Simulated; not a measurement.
Method: r2SCAN, no spin polarisation; PAW, plane waves to 500 eV, 7×6×9 Γ-centred mesh, gaussian occupations (width 0.0717 eV), atoms fixed.

Computed maps in the lattice plane spanned by a (left to right, 5.04 Å, 15 points from zero) and b (bottom to top, 6.05 Å, 18 points from zero), 90° apart, at height 0.000 along c. The fields are smooth PAW ones with compensation charges, not the true ones near nuclei.

Valence density. Digits on a logarithmic scale: 0 up to 0.03 e/Å³, each further digit a factor of 1.6, 9 from 1.3 e/Å³ up:
```
579999975311223
468999964321233
446777765422223
334567887542223
223468888753222
233578768864222
444578748864333
666678888764445
887667777654567
999765555444579
999864433334579
999854221223579
999754321113468
777665432112356
567787643221234
568999964321123
579999975321123
579999985321123
```

ELF. Ten even steps from '0' (0.00) to '9' (0.87):
```
335677642100012
334565422100012
223332345310011
112236999730001
001379989961000
001488205972000
323598105972012
433589868851134
333479998621244
001346775311332
000333221001331
000332000001341
113442100001343
444543210000244
454444321000024
333555421000012
335677642100002
335797642100012
```

**Question.** The cell is SbAuS. Which atoms lie within 0.2 Å of this plane, and where (fractions of a and b)?

**Answer.** Au at (0.28, 0.00), Sb at (0.04, 0.37), S at (0.45, 0.63). The whole cell:
```
Au Sb S
1.0
     5.03819    0.00000    0.00000
     0.00000    6.05037    0.00000
     0.00000    0.00000    3.73031
Au Sb S
2 2 2
Direct
  0.28060 0.00000 0.00000
  0.71940 0.50000 0.50000
  0.04120 0.37400 0.00000
  0.95880 0.87400 0.50000
  0.45400 0.63370 0.00000
  0.54600 0.13370 0.50000
```

Origin: a known structure type with other elements, at an estimated volume, so it need not be a known compound. Caveats: many states at the Fermi level without spin polarisation, so a magnetic state may lie lower; atoms or cell far from equilibrium.

The run behind this (6 atoms in its input) took 3.9 min (wall time) on one thread (processor not recorded). The program was a development build.
